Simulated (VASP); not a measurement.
# HfSiO4 (I4_1/amd) in VASP: a series of runs

One crystal, HfSiO4, is run at these levels: PBE; tasks: equation of state.

All numbers are computed with VASP 6.6.1; they aren't measurements. Logs are shortened: lines on timing, memory, paths and dates and some standing lists are left out, and cuts for length are marked.

### 1 The structure

The structure is tetragonal, space group I4_1/amd (No. 141). Conventional cell: a = 6.621 Å, b = 6.621 Å, c = 6.006 Å, α = 90.00°, β = 90.00°, γ = 90.00°. Hf (site symmetry -4m2) has 8 O at 2.13 to 2.27 Å as nearest neighbours. Around Si (site symmetry -4m2) lie 4 O at 1.64 Å. O (site symmetry m) has 1 Si at 1.64 Å as nearest neighbours.

The cell was built by a generator and needn't be a form met in nature.

### 2 Equation of state, PBE, 10.97 Å³/atom

Contents of INCAR:

```
SYSTEM = HfSiO4
ALGO = Normal
EDIFF = 1E-6
EDIFFG = -0.02
ENCUT = 520
GGA = PE
IBRION = 2
ISIF = 4
ISMEAR = 0
KPAR = 4
LASPH = .TRUE.
LCHARG = .FALSE.
LREAL = .FALSE.
LWAVE = .FALSE.
NELM = 100
NSW = 30
PREC = Accurate
SIGMA = 0.03
```

Contents of KPOINTS:

```
k-points
0
G
  6 6 6
  0 0 0
```

Contents of POSCAR:

```
HfSiO4
1.0
   -3.3104500000      3.3104500000      3.0029000000
    3.3104500000     -3.3104500000      3.0029000000
    3.3104500000      3.3104500000     -3.0029000000
Hf Si O
2 2 8
Direct
    0.0000000000      0.0000000000      0.0000000000
    0.7500000000      0.2500000000      0.5000000000
    0.5000000000      0.5000000000      0.0000000000
    0.2500000000      0.7500000000      0.5000000000
    0.1336540000      0.3184000000      0.8152540000
    0.5031460000      0.3184000000      0.1847460000
    0.2468540000      0.9316000000      0.3152540000
    0.6163460000      0.9316000000      0.6847460000
    0.6816000000      0.8663460000      0.1847460000
    0.6816000000      0.4968540000      0.8152540000
    0.0684000000      0.3836540000      0.3152540000
    0.0684000000      0.7531460000      0.6847460000
```

Potentials or basis: VASP PAW PBE potentials, release 64 (Hf_pv, Si, O).

The run is started by

```console
$ cat potpaw_PBE.64/Hf_pv/POTCAR potpaw_PBE.64/Si/POTCAR potpaw_PBE.64/O/POTCAR > POTCAR
$ mpirun -np 4 vasp_std > vasp.out
```

OUTCAR:

```text
SYSTEM = HfSiO4
   EDIFF = 1E-6
   EDIFFG = -0.02
   ENCUT = 520
   GGA = PE
   IBRION = 2
   ISIF = 4
   ISMEAR = 0
   LASPH = .TRUE.
   LREAL = .FALSE.
   NELM = 100
   NSW = 30
   PREC = Accurate

 ion  position               nearest neighbor table
   1  0.000  0.000  0.000-   7 2.13  12 2.13  11 2.13   8 2.13   5 2.27   9 2.27   6 2.27  10 2.27
                             3 3.00   3 3.00   2 3.64   2 3.64   2 3.64   2 3.64
   2  0.750  0.250  0.500-   6 2.13  10 2.13   9 2.13   5 2.13   8 2.27  11 2.27  12 2.27   7 2.27
                             4 3.00   4 3.00   1 3.64   1 3.64   1 3.64   1 3.64
   3  0.500  0.500  0.000-   5 1.64   9 1.64   6 1.64  10 1.64   1 3.00   1 3.00
   4  0.250  0.750  0.500-   8 1.64  11 1.64   7 1.64  12 1.64   2 3.00   2 3.00
   5  0.134  0.318  0.815-   3 1.64   2 2.13   1 2.27
   6  0.503  0.318  0.185-   3 1.64   2 2.13   1 2.27
   7  0.247  0.932  0.315-   4 1.64   1 2.13   2 2.27
   8  0.616  0.932  0.685-   4 1.64   1 2.13   2 2.27
   9  0.682  0.866  0.185-   3 1.64   2 2.13   1 2.27
  10  0.682  0.497  0.815-   3 1.64   2 2.13   1 2.27
  11  0.068  0.384  0.315-   4 1.64   1 2.13   2 2.27
  12  0.068  0.753  0.685-   4 1.64   1 2.13   2 2.27

  LATTYP: Found a body centered tetragonal cell.
 ALAT       =     6.6209000000
 C/A-ratio  =     0.9070972224

  Lattice vectors:

 A1 = (  -3.3104500000,   3.3104500000,   3.0029000000)
 A2 = (   3.3104500000,  -3.3104500000,   3.0029000000)
 A3 = (   3.3104500000,   3.3104500000,  -3.0029000000)

Analysis of symmetry for initial positions (statically):
=====================================================================
 Subroutine PRICEL returns:
 Original cell was already a primitive cell.

 Routine SETGRP: Setting up the symmetry group for a
 body centered tetragonal supercell.

 Subroutine GETGRP returns: Found 16 space group operations
 (whereof  8 operations were pure point group operations)
 out of a pool of 16 trial point group operations.

The static configuration has the point symmetry D_2d.
 The point group associated with its full space group is D_4h.

Analysis of symmetry for dynamics (positions and initial velocities):
=====================================================================
 Subroutine PRICEL returns:
 Original cell was already a primitive cell.

 Routine SETGRP: Setting up the symmetry group for a
 body centered tetragonal supercell.

 Subroutine GETGRP returns: Found 16 space group operations
 (whereof  8 operations were pure point group operations)
 out of a pool of 16 trial point group operations.

The dynamic configuration has the point symmetry D_2d.
 The point group associated with its full space group is D_4h.

[... 136 lines left out ...]
   IMIX   =      4    mixing-type and parameters
     AMIX     =   0.40;   BMIX     =  1.00
     AMIX_MAG =   1.60;   BMIX_MAG =  1.00
  volume/ion in A,a.u.               =      10.97        74.03
  Fermi-wavevector in a.u.,A,eV,Ry     =   1.363184  2.576044 25.283296  1.858270
  Thomas-Fermi vector in A             =   2.489609
   LORBIT       =      0    0 simple, 1 ext, 2 COOP (PROOUT), +10 PAW based schemes
   GGA     = PE    functional components
   LHFCALC =     F    Hartree Fock is set to
   AEXX    =    0.0000 exact exchange contribution
   IVDW    =     0    specifies the selected vdW correction
   LEPSILON=     F    determine dielectric tensor
   LRPA    =     F    only Hartree local field effects (RPA)
 conjugate gradient relaxation of ions
 non-spin polarized calculation
 Gauss-broadening in eV      SIGMA  =   0.03
  energy-cutoff  :      520.00
  volume of cell :      131.64
 maximum number of plane-waves:      3579
 NGX is ok and might be reduce to    42
   NGX = 21   NGY = 21   NGZ = 21

 number of electron      76.0000013 magnetization

 Free energy of the ion-electron system (eV)
  ---------------------------------------------------
  ext. energy  EPLUGINS =         0.00000000
  ---------------------------------------------------
  free energy    TOTEN  =      -108.66602058 eV

  energy without entropy =     -108.66602058  energy(sigma->0) =     -108.66602058

 E-fermi :   3.3184     XC(G=0): -10.9864

 val. band max:        3.1287797718   @ k =   0.0000   0.0000   0.0000
 cond. band min:       8.4650128473   @ k =   0.3333   0.3333   0.1667
 fundamental gap:      5.3362330755
 Fermi energy:         3.3184258446

 k-point     1 :       0.0000    0.0000    0.0000
  band No.  band energies     occupation
      1     -26.2685      2.00000
      2     -26.2685      2.00000
      3     -26.2030      2.00000
      4     -26.1932      2.00000
      5     -26.1049      2.00000
      6     -26.1049      2.00000
[... 1141 lines left out ...]
     44      10.2034      0.00000
     45      10.8974      0.00000

 [... further k-points ...]

------------------------ aborting loop because EDIFF is reached ----------------------------------------

  FORCE on cell =-STRESS in cart. coord.  units (eV):
  Direction    XX          YY          ZZ          XY          YZ          ZX
  --------------------------------------------------------------------------------------
  -------------------------------------------------------------------------------------
  Total        0.0049191      0.0049191      0.0125376      0.0000000      0.0000000      0.0000000
  in kB        0.0598718      0.0598718      0.1525986      0.0000000      0.0000000      0.0000000
  external PRESSURE =       0.0907807 kB  Pullay stress =       0.0000000 kB

 VOLUME and BASIS-vectors are now :
 -----------------------------------------------------------------------------
  energy-cutoff  :      520.00
  volume of cell :      131.64
      direct lattice vectors                 reciprocal lattice vectors
    -3.310450000  3.310450000  3.002900000     0.000000000  0.151036868  0.166505711
     3.310450000 -3.310450000  3.002900000     0.151036868  0.000000000  0.166505711
     3.310450000  3.310450000 -3.002900000     0.151036868  0.151036868  0.000000000

 POSITION                                       TOTAL-FORCE (eV/Angst)
 -----------------------------------------------------------------------------------
      0.00000      0.00000      0.00000        -0.000000      0.000000      0.000000
     -0.00000      3.31045      1.50145        -0.000000      0.000000     -0.000000
      0.00000      0.00000      3.00290        -0.000000      0.000000     -0.000000
      3.31045     -0.00000      1.50145        -0.000000      0.000000     -0.000000
      3.31045      2.08727     -1.09065        -0.000000      0.001791     -0.002987
     -0.00000      1.22318      1.91225        -0.000000     -0.001791     -0.002987
      3.31045     -1.22318      2.59210        -0.000000      0.001791      0.002987
      3.31045      1.22318      2.59210        -0.000000     -0.001791      0.002987
      1.22318     -0.00000      4.09355        -0.001791      0.000000      0.002987
      2.08727      3.31045      1.09065         0.001791      0.000000      0.002987
      2.08727      0.00000      0.41080         0.001791     -0.000000     -0.002987
      4.53363     -0.00000      0.41080        -0.001791     -0.000000     -0.002987
 -----------------------------------------------------------------------------------
    total drift:                               -0.000000     -0.000000      0.000000

  FREE ENERGIE OF THE ION-ELECTRON SYSTEM (eV)
  ---------------------------------------------------
  free  energy   TOTEN  =      -108.6660205808 eV

  energy  without entropy=     -108.6660205808  energy(sigma->0) =     -108.66602058

 reached required accuracy - stopping structural energy minimisation
```

CONTCAR:

```text
HfSiO4
   1.00000000000000
    -3.3104499999999999    3.3104499999999999    3.0028999999999999
     3.3104499999999999   -3.3104499999999999    3.0028999999999999
     3.3104499999999999    3.3104499999999999   -3.0028999999999999
  Hf              Si              O
     2     2     8
Direct
     0.0000000000000000    0.0000000000000000    0.0000000000000000
     0.7500000000000000    0.2500000000000000    0.5000000000000000
     0.5000000000000000    0.5000000000000000    0.0000000000000000
     0.2500000000000000    0.7500000000000000    0.5000000000000000
     0.1336539999999999    0.3183999999999969    0.8152540000000030
     0.5031460000000010    0.3183999999999969    0.1847459999999970
     0.2468539999999990    0.9316000000000031    0.3152540000000030
     0.6163460000000001    0.9316000000000031    0.6847459999999970
     0.6816000000000031    0.8663460000000001    0.1847459999999970
     0.6816000000000031    0.4968539999999990    0.8152540000000030
     0.0683999999999969    0.3836539999999999    0.3152540000000030
     0.0683999999999969    0.7531460000000010    0.6847459999999970

  0.00000000E+00  0.00000000E+00  0.00000000E+00
  0.00000000E+00  0.00000000E+00  0.00000000E+00
  0.00000000E+00  0.00000000E+00  0.00000000E+00
  0.00000000E+00  0.00000000E+00  0.00000000E+00
  0.00000000E+00  0.00000000E+00  0.00000000E+00
  0.00000000E+00  0.00000000E+00  0.00000000E+00
  0.00000000E+00  0.00000000E+00  0.00000000E+00
  0.00000000E+00  0.00000000E+00  0.00000000E+00
  0.00000000E+00  0.00000000E+00  0.00000000E+00
  0.00000000E+00  0.00000000E+00  0.00000000E+00
  0.00000000E+00  0.00000000E+00  0.00000000E+00
  0.00000000E+00  0.00000000E+00  0.00000000E+00
```

Wall time 69 s (4 MPI ranks of AMD EPYC 7R13 (Zen 3), shared host); peak memory 0.32 GiB.

What came out:

* Free energy: -108.6660 eV
* Pressure: 0.0 GPa
* Largest force: 0.003 eV/Å
* Band gap on the k mesh: 5.34 eV, indirect (least direct gap 5.67 eV)

Caveat: spin-orbit coupling is left out, which moves the levels of the heavy elements.

### 3 Equation of state, PBE, 10.64 Å³/atom (volume scaled by 0.97)

INCAR is that of step 2.

KPOINTS is that of step 2.

POSCAR, as its differences from that of step 2:

```diff
@@ -2,5 +2,5 @@
 1.0
-   -3.3104500000      3.3104500000      3.0029000000
-    3.3104500000     -3.3104500000      3.0029000000
-    3.3104500000      3.3104500000     -3.0029000000
+   -3.2770088247      3.2770088247      2.9725656028
+    3.2770088247     -3.2770088247      2.9725656028
+    3.2770088247      3.2770088247     -2.9725656028
 Hf Si O
```

Potentials or basis: VASP PAW PBE potentials, release 64 (Hf_pv, Si, O).

The run is started by

```console
$ cat potpaw_PBE.64/Hf_pv/POTCAR potpaw_PBE.64/Si/POTCAR potpaw_PBE.64/O/POTCAR > POTCAR
$ mpirun -np 4 vasp_std > vasp.out
```

Run time: 3 min. Hardware: 4 MPI ranks of AMD EPYC 7R13 (Zen 3), shared host; peak memory 0.34 GiB.

The run converged. Its results:

- Free energy: -108.5749 eV
- Pressure: 7.1 GPa
- Largest force: 0.014 eV/Å
- Band gap on the k mesh: 5.50 eV, indirect (least direct gap 5.88 eV)

Caveat: spin-orbit coupling is left out, which moves the levels of the heavy elements.

### 4 Equation of state, PBE, 11.30 Å³/atom (volume scaled by 1.03)

INCAR is that of step 3.

KPOINTS is that of step 3.

POSCAR, as its differences from that of step 3:

```diff
@@ -2,5 +2,5 @@
 1.0
-   -3.2770088247      3.2770088247      2.9725656028
-    3.2770088247     -3.2770088247      2.9725656028
-    3.2770088247      3.2770088247     -2.9725656028
+   -3.3432288644      3.3432288644      3.0326336169
+    3.3432288644     -3.3432288644      3.0326336169
+    3.3432288644      3.3432288644     -3.0326336169
 Hf Si O
```

The run is started by

```console
$ cat potpaw_PBE.64/Hf_pv/POTCAR potpaw_PBE.64/Si/POTCAR potpaw_PBE.64/O/POTCAR > POTCAR
$ mpirun -np 4 vasp_std > vasp.out
```

It took 4.2 min on 4 MPI ranks of AMD EPYC 7R13 (Zen 3), shared host; peak memory 0.34 GiB.

The run converged. Its results:

```
Free energy            : -108.5973 eV
Pressure               : -5.9 GPa
Largest force          : 0.003 eV/Å
Band gap on the k mesh : 5.18 eV, indirect (least direct gap 5.47 eV)
```

Caveat: spin-orbit coupling is left out, which moves the levels of the heavy elements.

### 5 Equation of state, PBE, 10.31 Å³/atom (volume scaled by 0.94)

INCAR is that of step 4.

KPOINTS is that of step 4.

POSCAR, as its differences from that of step 4:

```diff
@@ -2,5 +2,5 @@
 1.0
-   -3.3432288644      3.3432288644      3.0326336169
-    3.3432288644     -3.3432288644      3.0326336169
-    3.3432288644      3.3432288644     -3.0326336169
+   -3.2428708336      3.2428708336      2.9415991259
+    3.2428708336     -3.2428708336      2.9415991259
+    3.2428708336      3.2428708336     -2.9415991259
 Hf Si O
```

The run is started by

```console
$ cat potpaw_PBE.64/Hf_pv/POTCAR potpaw_PBE.64/Si/POTCAR potpaw_PBE.64/O/POTCAR > POTCAR
$ mpirun -np 4 vasp_std > vasp.out
```

It took 3.9 min on 4 MPI ranks of AMD EPYC 7R13 (Zen 3), shared host; peak memory 0.33 GiB.

The run converged. Its results:

* Free energy: -108.2924 eV
* Pressure: 15.6 GPa
* Largest force: 0.007 eV/Å
* Band gap on the k mesh: 5.66 eV, indirect (least direct gap 6.08 eV)

Caveat: spin-orbit coupling is left out, which moves the levels of the heavy elements.

### 6 Equation of state, PBE, 11.63 Å³/atom (volume scaled by 1.06)

INCAR is that of step 5.

KPOINTS is that of step 5.

POSCAR, as its differences from that of step 5:

```diff
@@ -2,5 +2,5 @@
 1.0
-   -3.2428708336      3.2428708336      2.9415991259
-    3.2428708336     -3.2428708336      2.9415991259
-    3.2428708336      3.2428708336     -2.9415991259
+   -3.3753772680      3.3753772680      3.0617953445
+    3.3753772680     -3.3753772680      3.0617953445
+    3.3753772680      3.3753772680     -3.0617953445
 Hf Si O
```

Potentials or basis: VASP PAW PBE potentials, release 64 (Hf_pv, Si, O).

The run is started by

```console
$ cat potpaw_PBE.64/Hf_pv/POTCAR potpaw_PBE.64/Si/POTCAR potpaw_PBE.64/O/POTCAR > POTCAR
$ mpirun -np 4 vasp_std > vasp.out
```

Wall time 4 min (4 MPI ranks of AMD EPYC 7R13 (Zen 3), shared host); peak memory 0.35 GiB.

It converged, with:

```
Free energy            : -108.3963 eV
Pressure               : -10.7 GPa
Largest force          : 0.006 eV/Å
Band gap on the k mesh : 5.02 eV, indirect (least direct gap 5.25 eV)
```

Caveat: spin-orbit coupling is left out, which moves the levels of the heavy elements.

### 7 Equation of state, PBE, 9.98 Å³/atom (volume scaled by 0.91)

INCAR is that of step 6.

KPOINTS is that of step 6.

POSCAR, as its differences from that of step 6:

```diff
@@ -2,5 +2,5 @@
 1.0
-   -3.3753772680      3.3753772680      3.0617953445
-    3.3753772680     -3.3753772680      3.0617953445
-    3.3753772680      3.3753772680     -3.0617953445
+   -3.2079985521      3.2079985521      2.9099665761
+    3.2079985521     -3.2079985521      2.9099665761
+    3.2079985521      3.2079985521     -2.9099665761
 Hf Si O
```

The run is started by

```console
$ cat potpaw_PBE.64/Hf_pv/POTCAR potpaw_PBE.64/Si/POTCAR potpaw_PBE.64/O/POTCAR > POTCAR
$ mpirun -np 4 vasp_std > vasp.out
```

Run time: 3.3 min. Hardware: 4 MPI ranks of AMD EPYC 7R13 (Zen 3), shared host; peak memory 0.31 GiB.

Results (log left out):

```
Free energy            : -107.7828 eV
Pressure               : 25.6 GPa
Largest force          : 0.013 eV/Å
Band gap on the k mesh : 5.82 eV, indirect (least direct gap 6.28 eV)
```

Caveat: spin-orbit coupling is left out, which moves the levels of the heavy elements.

### 8 Equation of state, PBE, 11.96 Å³/atom (volume scaled by 1.09)

INCAR is that of step 7.

KPOINTS is that of step 7.

POSCAR, as its differences from that of step 7:

```diff
@@ -2,5 +2,5 @@
 1.0
-   -3.2079985521      3.2079985521      2.9099665761
-    3.2079985521     -3.2079985521      2.9099665761
-    3.2079985521      3.2079985521     -2.9099665761
+   -3.4069246785      3.4069246785      3.0904119129
+    3.4069246785     -3.4069246785      3.0904119129
+    3.4069246785      3.4069246785     -3.0904119129
 Hf Si O
```

The run is started by

```console
$ cat potpaw_PBE.64/Hf_pv/POTCAR potpaw_PBE.64/Si/POTCAR potpaw_PBE.64/O/POTCAR > POTCAR
$ mpirun -np 4 vasp_std > vasp.out
```

Run time: 6.2 min. Hardware: 4 MPI ranks of AMD EPYC 7R13 (Zen 3), shared host; peak memory 0.42 GiB.

The run converged. Its results:

```yaml
Free_energy: -108.0887 eV
Pressure: -14.5 GPa
Largest_force: 0.008 eV/Å
Band_gap_on_the_k_mesh: 4.85 eV, indirect (least direct gap 5.04 eV)
```

Caveat: spin-orbit coupling is left out, which moves the levels of the heavy elements.
